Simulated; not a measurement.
This input for SrSi in the CsCl-type structure was spoiled on purpose:

```yaml
crystal:
  lattice:
    - [3.8112351836, 0.0, 0.0]
    - [0.0, 3.8112351836, 0.0]
    - [0.0, 0.0, 3.8112351836]
  atoms:
    - { symbol: Xx, position: [0.0, 0.0, 0.0] }
    - { symbol: Si, position: [0.5, 0.5, 0.5] }
basis:
  ecutwfc: 500
  ecutrho_ratio: 4
kpoints:
  mp_grid: { grid: [10, 10, 10] }
hamiltonian:
  xc: r2scan
scf:
  occupations: { method: gaussian, width: 0.05 }
  max_iter: 50
output:
  forces: true
  stress: true
```

Launched as:
```sh
dft run input.yaml --threads 2 --pin off --max-ram 2662MiB --backend cpu --events-out ev --progress --plain --runs-dir out
```

Q: What is wrong with it?

A: An unknown element. Against the sound input: crystal.atoms[0].symbol: "Sr" → "Xx" (the cap on iterations is only a precaution).

What the program printed:

```
Error: YAML parse error: error: line 7 column 17: `Xx` is not an element symbol (H … Og, case-exact)
```

The input was refused before any iteration. It ran for 0.04 s on 2 threads of Arm Neoverse N1, with other jobs on the host, peak memory 0.025 GiB. The run before the change (r²SCAN, 500 eV, 10×10×10 mesh) gave:

```tsv
run	P (GPa)	gap on the mesh (eV)	cell moment (μB)	largest force component (eV/Å)
sound	0.0	metal	–	0.000
```

The start was a prototype's sites filled with these elements. The Crystallography Open Database lists the compound in space group Cmcm, so this is a trial structure.
